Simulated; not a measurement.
All numbers below come from an electronic-structure code, DFT PBE, scalar-relativistic, plane waves, PAW. All cells share a 420 eV cutoff and Γ-centred k meshes spaced about 0.3 Å⁻¹ or finer (0.25 for metals, 2π included). No spin polarisation.

Temperature and zero-point effects are left out.

Compare these two cells of Ga₂SnSe₄, each relaxed at this level.

A.

```yaml
crystal:
  lattice:
    - [-2.78654, 2.78654, 6.83862]
    - [2.78654, -2.78654, 6.83862]
    - [2.78654, 2.78654, -6.83862]
  atoms:
    - { symbol: Ga, position: [0.25000, 0.75000, 0.50000] }
    - { symbol: Ga, position: [0.75000, 0.25000, 0.50000] }
    - { symbol: Sn, position: [0.00000, 0.00000, 0.00000] }
    - { symbol: Se, position: [0.86428, 0.42015, 0.00000] }
    - { symbol: Se, position: [0.42015, 0.86428, 0.00000] }
    - { symbol: Se, position: [0.13572, 0.13572, 0.55587] }
    - { symbol: Se, position: [0.57985, 0.57985, 0.44413] }
```

B.

```yaml
crystal:
  lattice:
    - [-3.95786, 3.95786, 3.16439]
    - [3.95786, -3.95786, 3.16439]
    - [3.95786, 3.95786, -3.16439]
  atoms:
    - { symbol: Ga, position: [0.25000, 0.75000, 0.50000] }
    - { symbol: Ga, position: [0.75000, 0.25000, 0.50000] }
    - { symbol: Sn, position: [0.50000, 0.50000, 0.00000] }
    - { symbol: Se, position: [0.84124, 0.32422, 0.16546] }
    - { symbol: Se, position: [0.67578, 0.84124, 0.51702] }
    - { symbol: Se, position: [0.32422, 0.15876, 0.48298] }
    - { symbol: Se, position: [0.15876, 0.67578, 0.83454] }
```

Problem. Which would you expect to be lower, and how large is the difference?

Solution. B is lower, by 8 meV/atom. A has space group I-42m (No. 121), 30.3 Å³/atom and a gap of 0.51 eV on its mesh; B has space group I4/m (No. 87), 28.3 Å³/atom and a gap of 0.40 eV. Counting Se atoms around Ga and Sn (those within 1.25 times the shortest such distance or 1.15 times the sum of covalent radii, 1.27 where that leaves under three), A and B both have Ga 4, Sn 4. The denser one is the lower, and pressure would at first widen the difference. Both come from trial cells of a structure search, whose lowest cell (I4, 27.4 Å³/atom) lies 65 meV/atom below the lower of the two.

Kohn–Sham gaps at this level usually fall short of measured ones. Cells relaxed within their symmetry can be saddle points. Some types were kept out of the candidates beforehand, so the set may lack a known form.

Run times: 3 of the runs behind this (PBE cell relaxation; inputs of 7 atoms) took 2.6 to 10 min of wall time each, on one thread of Intel Xeon Platinum 8259CL (Skylake/Cascade Lake). Launch command: `dft run input.yaml --threads 1 --pin off --max-ram 2560MiB --backend cpu --events-out ev --progress --plain --runs-dir out`. The hosts were shared with other jobs. The program was a development build.
